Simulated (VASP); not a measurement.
# CrO2 (P4_2/mnm) in VASP: single point with PBEsol

Aim: the single point of CrO2 with PBEsol.

Program: VASP 6.6.1. These are calculated values, not measurements. Logs are shortened: lines on timing, memory, paths and dates and some standing lists are left out, and cuts for length are marked.

## Step 1: The crystal as given

It takes space group P4_2/mnm (No. 136, tetragonal). The conventional cell has a = 4.436 Å, b = 4.436 Å, c = 3.139 Å, α = 90.00°, β = 90.00°, γ = 90.00°. Cr (site symmetry mmm) has 6 O at 1.93 to 1.98 Å as nearest neighbours. O (site symmetry m2m) has 3 Cr at 1.93 to 1.98 Å as nearest neighbours.

The cell was built by a generator and needn't be a form met in nature.

## Step 2: Single point, PBEsol

INCAR

```
SYSTEM = CrO2
PREC = Accurate
ENCUT = 520
EDIFF = 1E-6
ISMEAR = -1
SIGMA = 0.1
LREAL = .FALSE.
LASPH = .TRUE.
NELM = 100
ALGO = Fast
ISIF = 2
LWAVE = .FALSE.
LCHARG = .TRUE.
GGA = PS
LELF = .TRUE.
LVHAR = .TRUE.
NBANDS = 33
```

KPOINTS

```
Automatic mesh
0
G
  8 8 11
  0 0 0
```

POSCAR

```
CrO2
1.0
    4.4363400000      0.0000000000      0.0000000000
    0.0000000000      4.4363400000      0.0000000000
    0.0000000000      0.0000000000      3.1386490000
Cr O
2 4
Direct
    0.0000000000      0.0000000000      0.0000000000
    0.5000000000      0.5000000000      0.5000000000
    0.3081000000      0.3081000000      0.0000000000
    0.1919000000      0.8081000000      0.5000000000
    0.6919000000      0.6919000000      0.0000000000
    0.8081000000      0.1919000000      0.5000000000
```

Potentials or basis: VASP PAW PBE potentials, release 64 (Cr_pv, O).

On the command line:

```
$ cat potpaw_PBE.64/Cr_pv/POTCAR potpaw_PBE.64/O/POTCAR > POTCAR
$ mpirun -np 1 vasp_std > vasp.out
```

OUTCAR:

```text
SYSTEM = CrO2
   PREC = Accurate
   ENCUT = 520
   EDIFF = 1E-6
   ISMEAR = -1
   LREAL = .FALSE.
   LASPH = .TRUE.
   NELM = 100
   ISIF = 2
   GGA = PS

 ion  position               nearest neighbor table
   1  0.000  0.000  0.000-   3 1.93   5 1.93   4 1.98   6 1.98   4 1.98   6 1.98
   2  0.500  0.500  0.500-   4 1.93   6 1.93   5 1.98   3 1.98   3 1.98   5 1.98
   3  0.308  0.308  0.000-   1 1.93   2 1.98   2 1.98
   4  0.192  0.808  0.500-   2 1.93   1 1.98   1 1.98
   5  0.692  0.692  0.000-   1 1.93   2 1.98   2 1.98
   6  0.808  0.192  0.500-   2 1.93   1 1.98   1 1.98

  LATTYP: Found a simple tetragonal cell.
 ALAT       =     4.4363400000
 C/A-ratio  =     0.7074861260

  Lattice vectors:

 A1 = (   4.4363400000,   0.0000000000,   0.0000000000)
 A2 = (   0.0000000000,   4.4363400000,   0.0000000000)
 A3 = (   0.0000000000,   0.0000000000,   3.1386490000)

Analysis of symmetry for initial positions (statically):
=====================================================================
 Subroutine PRICEL returns:
 Original cell was already a primitive cell.

 Routine SETGRP: Setting up the symmetry group for a
 simple tetragonal supercell.

 Subroutine GETGRP returns: Found 16 space group operations
 (whereof  8 operations were pure point group operations)
 out of a pool of 16 trial point group operations.

The static configuration has the point symmetry D_2h.
 The point group associated with its full space group is D_4h.

Analysis of symmetry for dynamics (positions and initial velocities):
=====================================================================
 Subroutine PRICEL returns:
 Original cell was already a primitive cell.

 Routine SETGRP: Setting up the symmetry group for a
 simple tetragonal supercell.

 Subroutine GETGRP returns: Found 16 space group operations
 (whereof  8 operations were pure point group operations)
 out of a pool of 16 trial point group operations.

The dynamic configuration has the point symmetry D_2h.
 The point group associated with its full space group is D_4h.

 Subroutine INISYM returns: Found 16 space group operations
 (whereof  8 operations are pure point group operations),
 and found     1 'primitive' translations

----------------------------------------------------------------------------------------

                                     Primitive cell

  volume of cell :      61.7721

  direct lattice vectors                    reciprocal lattice vectors
     4.436340000  0.000000000  0.000000000     0.225411037  0.000000000  0.000000000
     0.000000000  4.436340000  0.000000000     0.000000000  0.225411037  0.000000000
     0.000000000  0.000000000  3.138649000     0.000000000  0.000000000  0.318608420

  length of vectors
     4.436340000  4.436340000  3.138649000     0.225411037  0.225411037  0.318608420

  position of ions in fractional coordinates (direct lattice)
     0.000000000  0.000000000  0.000000000
     0.500000000  0.500000000  0.500000000
     0.308100000  0.308100000  0.000000000
     0.191900000  0.808100000  0.500000000
     0.691900000  0.691900000  0.000000000
     0.808100000  0.191900000  0.500000000

  ion indices of the primitive-cell ions
   primitive index   ion index
                 1           1
                 2           2
                 3           3
                 4           4
                 5           5
                 6           6

----------------------------------------------------------------------------------------

 KPOINTS: Automatic mesh

Automatic generation of k-mesh.
 Grid dimensions read from file:
 generate k-points for:    8    8   11

 Generating k-lattice:

  Cartesian coordinates                     Fractional coordinates (reciprocal lattice)
     0.028176380  0.000000000  0.000000000     0.125000000  0.000000000  0.000000000
     0.000000000  0.028176380  0.000000000     0.000000000  0.125000000  0.000000000
     0.000000000  0.000000000  0.028964402     0.000000000  0.000000000  0.090909091

  Length of vectors
     0.028176380  0.028176380  0.028964402

  Shift w.r.t. Gamma in fractional coordinates (k-lattice)
     0.000000000  0.000000000  0.000000000

 Subroutine IBZKPT returns following result:
 ===========================================

 Found     90 irreducible k-points:

 Following reciprocal coordinates:
            Coordinates               Weight
  0.000000  0.000000  0.000000      1.000000
  0.125000  0.000000  0.000000      4.000000
  0.250000  0.000000  0.000000      4.000000
  0.375000  0.000000  0.000000      4.000000
  0.500000  0.000000  0.000000      2.000000
  0.125000  0.125000  0.000000      4.000000
[... 16 lines left out ...]
  0.375000  0.125000  0.090909     16.000000
  0.500000  0.125000  0.090909      8.000000
 [... further k-points ...]
   k-points           NKPTS =     90   k-points in BZ     NKDIM =     90   number of bands    NBANDS=     33
   number of dos      NEDOS =    301   number of ions     NIONS =      6
   total plane-waves  NPLWV =  31104
   dimension x,y,z NGX =    36 NGY =   36 NGZ =   24
   dimension x,y,z NGXF=    72 NGYF=   72 NGZF=   48
   ions per type =               2   4
   NGX,Y,Z   is equivalent  to a cutoff of  13.49, 13.49, 12.71 a.u.
   NGXF,Y,Z  is equivalent  to a cutoff of  26.98, 26.98, 25.42 a.u.
 SYSTEM =  CrO2
   PREC   = accura    normal or accurate (medium, high low for compatibility)
   ISTART =      0    job   : 0-new  1-cont  2-samecut
   ICHARG =      2    charge: 1-file 2-atom 10-const
   ISPIN  =      1    spin polarized calculation?
   LNONCOLLINEAR =      F non collinear calculations
   LSORBIT =      F    spin-orbit coupling
   LASPH  =      T    aspherical Exc in radial PAW
   ENCUT  =  520.0 eV  38.22 Ry    6.18 a.u.   8.25  8.25  5.84*2*pi/ulx,y,z
   NELM   =    100;   NELMIN=  2; NELMDL= -5     # of ELM steps
   EDIFF  = 0.1E-05   stopping-criterion for ELM
   LREAL  =      F    real-space projection
   EDIFFG = 0.1E-04   stopping-criterion for IOM
   NSW    =      0    number of steps for IOM
   IBRION =     -1    ionic relax: 0-MD 1-quasi-New 2-CG
   NFREE  =      0    steps in history (QN), initial steepest desc. (CG)
   ISIF   =      2    stress and relaxation
   ISYM   =      2    0-nonsym 1-usesym 2-fastsym
   POTIM  = 0.5000    time-step for ionic-motion
   TEBEG  =    0.0;   TEEND  =   0.0 temperature during run
   PSTRESS=    0.0 pullay stress
   NELECT =      48.0000    total number of electrons
   NUPDOWN=      -1.0000    fix difference up-down
   EMIN   =  10.00;   EMAX   =-10.00  energy-range for DOS
   EFERMI =   0.00;   METHOD = LEGACY
   ISMEAR =    -1;   SIGMA  =   0.10  broadening in eV -4-tet -1-fermi 0-gaus
   EFERMI_NEDOS =   21; number of points for ismear=-14 and -15
   IALGO  =     68    algorithm
   IMIX   =      4    mixing-type and parameters
     AMIX     =   0.40;   BMIX     =  1.00
     AMIX_MAG =   1.60;   BMIX_MAG =  1.00
  volume/ion in A,a.u.               =      10.30        69.48
  Fermi-wavevector in a.u.,A,eV,Ry     =   1.505074  2.844177 30.820556  2.265247
  Thomas-Fermi vector in A             =   2.615970
   LORBIT       =      0    0 simple, 1 ext, 2 COOP (PROOUT), +10 PAW based schemes
   GGA     = PS    functional components
   LHFCALC =     F    Hartree Fock is set to
   AEXX    =    0.0000 exact exchange contribution
   IVDW    =     0    specifies the selected vdW correction
   LEPSILON=     F    determine dielectric tensor
   LRPA    =     F    only Hartree local field effects (RPA)
 non-spin polarized calculation
 RMM-DIIS sequential band-by-band and
  energy-cutoff  :      520.00
  volume of cell :       61.77
 maximum number of plane-waves:      1688
 NGX is ok and might be reduce to    36
   NGX = 17   NGY = 17   NGZ = 11

 number of electron      48.0000027 magnetization

 Free energy of the ion-electron system (eV)
  ---------------------------------------------------
  ext. energy  EPLUGINS =         0.00000000
  ---------------------------------------------------
  free energy    TOTEN  =       -51.04396989 eV

  energy without entropy =      -50.69625628  energy(sigma->0) =      -50.87011308

 E-fermi :   4.8235     XC(G=0): -11.8012

 val. band max:        4.8217856166   @ k =   0.3750   0.0000   0.3636
 cond. band min:       4.8251844889   @ k =   0.1250   0.0000   0.1818
 fundamental gap:      0.0033988724
 Fermi energy:         4.8235048310

 k-point     1 :       0.0000    0.0000    0.0000
  band No.  band energies     occupation
      1     -39.1148      2.00000
      2     -39.1148      2.00000
      3     -39.0390      2.00000
      4     -39.0257      2.00000
      5     -38.9987      2.00000
      6     -38.9987      2.00000
[... 25 lines left out ...]
     32      11.3722      0.00000
     33      14.7304      0.00000

 k-point     2 :       0.1250    0.0000    0.0000
  band No.  band energies     occupation
      1     -39.1144      2.00000
      2     -39.1144      2.00000
      3     -39.0384      2.00000
      4     -39.0262      2.00000
      5     -38.9992      2.00000
      6     -38.9992      2.00000
[... 25 lines left out ...]
     32       9.1148      0.00000
     33      11.5899      0.00000

 k-point     3 :       0.2500    0.0000    0.0000
  band No.  band energies     occupation
      1     -39.1134      2.00000
      2     -39.1133      2.00000
      3     -39.0370      2.00000
      4     -39.0276      2.00000
      5     -39.0005      2.00000
      6     -39.0004      2.00000
[... 25 lines left out ...]
     32       8.9078      0.00000
     33      12.1596      0.00000

 k-point     4 :       0.3750    0.0000    0.0000
  band No.  band energies     occupation
      1     -39.1123      2.00000
      2     -39.1122      2.00000
      3     -39.0348      2.00000
      4     -39.0298      2.00000
      5     -39.0019      2.00000
      6     -39.0018      2.00000
[... 25 lines left out ...]
     32       8.5507      0.00000
     33      12.9164      0.00000

 k-point     5 :       0.5000    0.0000    0.0000
  band No.  band energies     occupation
      1     -39.1118      2.00000
      2     -39.1118      2.00000
      3     -39.0323      2.00000
      4     -39.0323      2.00000
      5     -39.0023      2.00000
      6     -39.0023      2.00000
[... 604 lines left out ...]
 k-point    22 :       0.2500    0.1250    0.0909
  band No.  band energies     occupation
      1     -39.1142      2.00000
      2     -39.1119      2.00000
      3     -39.0430      2.00000
      4     -39.0348      2.00000
      5     -39.0007      2.00000
      6     -38.9982      2.00000
[... 25 lines left out ...]
     32       8.8073      0.00000
     33      12.5542      0.00000

 k-point    23 :       0.3750    0.1250    0.0909
  band No.  band energies     occupation
      1     -39.1133      2.00000
      2     -39.1117      2.00000
      3     -39.0410      2.00000
      4     -39.0366      2.00000
      5     -39.0011      2.00000
      6     -38.9994      2.00000
[... 25 lines left out ...]
     32       8.5062      0.00000
     33      13.2716      0.00000

 k-point    24 :       0.5000    0.1250    0.0909
  band No.  band energies     occupation
      1     -39.1123      2.00000
      2     -39.1123      2.00000
      3     -39.0388      2.00000
      4     -39.0388      2.00000
      5     -39.0006      2.00000
      6     -39.0006      2.00000
[... 25 lines left out ...]
     32       8.1289      0.00000
     33      13.9954      0.00000

 [... further k-points ...]

------------------------ aborting loop because EDIFF is reached ----------------------------------------

  FORCE on cell =-STRESS in cart. coord.  units (eV):
  Direction    XX          YY          ZZ          XY          YZ          ZX
  --------------------------------------------------------------------------------------
  -------------------------------------------------------------------------------------
  Total       -7.2068279     -7.2068279    -17.0666974      0.0000000      0.0000000      0.0000000
  in kB     -186.9228249   -186.9228249   -442.6573438      0.0000000      0.0000000      0.0000000
  external PRESSURE =    -272.1676645 kB  Pullay stress =       0.0000000 kB

 VOLUME and BASIS-vectors are now :
 -----------------------------------------------------------------------------
  energy-cutoff  :      520.00
  volume of cell :       61.77
      direct lattice vectors                 reciprocal lattice vectors
     4.436340000  0.000000000  0.000000000     0.225411037  0.000000000  0.000000000
     0.000000000  4.436340000  0.000000000     0.000000000  0.225411037  0.000000000
     0.000000000  0.000000000  3.138649000     0.000000000  0.000000000  0.318608420

 POSITION                                       TOTAL-FORCE (eV/Angst)
 -----------------------------------------------------------------------------------
      0.00000      0.00000      0.00000         0.000000      0.000000     -0.000000
      2.21817      2.21817      1.56932         0.000000      0.000000     -0.000000
      1.36684      1.36684      0.00000        -0.107639     -0.107639      0.000000
      0.85133      3.58501      1.56932         0.107639     -0.107639     -0.000000
      3.06950      3.06950      0.00000         0.107639      0.107639     -0.000000
      3.58501      0.85133      1.56932        -0.107639      0.107639     -0.000000
 -----------------------------------------------------------------------------------
    total drift:                                0.000000      0.000000      0.000000

  FREE ENERGIE OF THE ION-ELECTRON SYSTEM (eV)
  ---------------------------------------------------
  free  energy   TOTEN  =       -51.0439698893 eV

  energy  without entropy=      -50.6962562805  energy(sigma->0) =      -50.87011308
```

It took 3.5 min on 1 thread of Intel Xeon Platinum 8375C at 2.90GHz (Ice Lake), shared host; peak memory 0.27 GiB.

What came out:

```yaml
Free_energy: -51.0440 eV
Pressure: -27.2 GPa
Largest_force: 0.152 eV/Å
Band_gap_on_the_k_mesh: none (metal or under the smearing width)
```

Forces on the atoms (eV/Å):
```
Cr   0.000  0.000  0.000
Cr   0.000  0.000  0.000
O   -0.108 -0.108  0.000
O    0.108 -0.108  0.000
O    0.108  0.108  0.000
O   -0.108  0.108  0.000
```

Stress tensor (GPa, compression positive):
```
-18.69   0.00   0.00
  0.00 -18.69   0.00
  0.00   0.00 -44.27
```

Caveat: so large a pressure means that the cell lies far from this level's equilibrium, or that cutoff or potentials fall short; the potentials were made for another functional, which shifts forces and pressure; the run has no spin polarisation; semilocal functionals often make such compounds metallic where correlation or magnetic order opens a gap, which also shifts bond lengths. With open d or f shells a metallic result of PBEsol can be an artefact of self-interaction; +U or a hybrid may open a gap.
